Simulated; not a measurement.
Pressure against volume: TiAs

```
Ti As
1.0
     0.00000    2.88130    2.88130
     2.88130    0.00000    2.88130
     2.88130    2.88130    0.00000
Ti As
1 1
Direct
  0.00000 0.00000 0.00000
  0.25000 0.25000 0.25000
```

The structure comes from a relaxation in the same program, started in the zincblende type, and has space group F-43m. Whether it is a known phase or the ground state wasn't checked.

Spin polarisation is left out, and whether a magnetic state lies lower isn't shown here.

All numbers are computed: DFT, PBE, all-electron LAPW, scalar-relativistic; DFT, PBE, PAW with the program's default frozen-core files, scalar-relativistic.

For LAPW: a Γ-centred 12×12×12 k mesh, Fermi–Dirac smearing of 0.03 eV, basis error target 1 meV/atom, no spin polarisation. PAW takes a cutoff of 420 eV at this cell. The runs share mesh, smearing and spin set-up. Plane-wave (PAW) pressures include the program's estimate of the Pulay term.

The cell above is scaled evenly, with fractional coordinates and shape held.

```
V/V(cell)  V (Å³/atom)  P, LAPW (GPa)  P, PAW (GPa)
   0.9500       22.724           4.21          4.20
   0.9750       23.322           1.97          1.96
   1.0000       23.920          -0.01         -0.01
   1.0250       24.518              ?             ?
   1.0500       25.116          -3.27         -3.27
```

Task: Fill in the row V/V(cell) = 1.0250.

Result: P, LAPW (GPa) = -1.74, P, PAW (GPa) = -1.74.

Task: What do Birch–Murnaghan fits to the pressures give?

Result: LAPW: V0 = 23.92 Å³/atom, B0 = 74 GPa, B0′ = 4.1; PAW: V0 = 23.92 Å³/atom, B0 = 74 GPa, B0′ = 4.1.

PAW's V0 lies 0.00 % from the all-electron value and its B0 0.0 %. Symmetry fixes shape and coordinates here, so this is the relaxed modulus.

Time and hardware: 10 timed runs behind this (inputs of 2 atoms) took 5.7 to 35 s of wall time each (median 28 s), on one thread (processor not recorded). The program was a development build.
